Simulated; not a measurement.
Crystal: MgSe.

```
CELL_PARAMETERS angstrom
4.49026 0.00000 0.00000
-2.24513 3.88868 0.00000
0.00000 0.00000 2.75881
ATOMIC_POSITIONS crystal
Mg 0.00000 0.00000 0.00000
Se 0.66667 0.33333 0.50000
```

The cell was built by a generator and needn't be a form met in nature.

| Item | Value |
| --- | --- |
| Program | unnamed code |
| Task | relaxation of cell and atoms |
| Functional | PBEsol0 |
| Potentials or basis | built-in PAW |
| Cutoff | 420 eV (not typed: the program's choice for these potentials) |
| k mesh | 4 × 4 × 5 |
| Occupations | fermi-dirac, width 0.05 eV |
| Spin | no spin polarisation |

At the start: volume 24.09 Å³/atom.

**Question.** Where does the relaxation end?

**Answer.** It ends after 12 steps and the volume is 21.07 Å³/atom (-12.5 %); space group P-6m2 (No. 187, to 0.05 Å).

The path:
| step | energy change (eV) | largest force (eV/Å) | volume (Å³) |
| --- | --- | --- | --- |
| 1 | 0.0000 | 0.0000 | 48.17 |
| 2 | -0.3445 | 0.0000 | 48.04 |
| 3 | -0.5456 | 0.0000 | 44.50 |
| 4 | -0.9667 | 0.0000 | 43.00 |
| 5 | -1.3023 | 0.0000 | 41.63 |
| 6 | -1.4176 | 0.0000 | 40.96 |
| 7 | -1.4262 | 0.0000 | 41.51 |
| 8 | -1.4271 | 0.0000 | 41.95 |
| 9 | -1.4367 | 0.0000 | 41.95 |
| 10 | -1.4373 | 0.0000 | 42.11 |
| 11 | -1.4373 | 0.0000 | 42.14 |
| 12 | -1.4373 | 0.0000 | 42.14 |

Final structure:
```
Mg Se
1.0
     3.75832    0.00000    0.00000
    -1.87916    3.25480    0.00000
     0.00000    0.00000    3.44459
Mg Se
1 1
Direct
  0.00000 0.00000 0.00000
  0.66667 0.33333 0.50000
```

Caveat: the k mesh is coarse (spacing up to 0.46 Å⁻¹), so the values aren't converged, least of all with exact exchange; the plane-wave basis is chosen anew once the cell has moved, so the energies of steps on either side of that aren't comparable; the PAW data sets come from PBE, with cores solved anew for the run's functional, which leaves a small shift of forces and pressure.

Cost: the PBEsol0 cell relaxation behind this (2 atoms in its input) took 3.1 min of wall time on one NVIDIA H100 GPU, with 2 threads of AMD EPYC 7R13 (Zen 3). The host was shared, so the time is rough. The program was a development build.
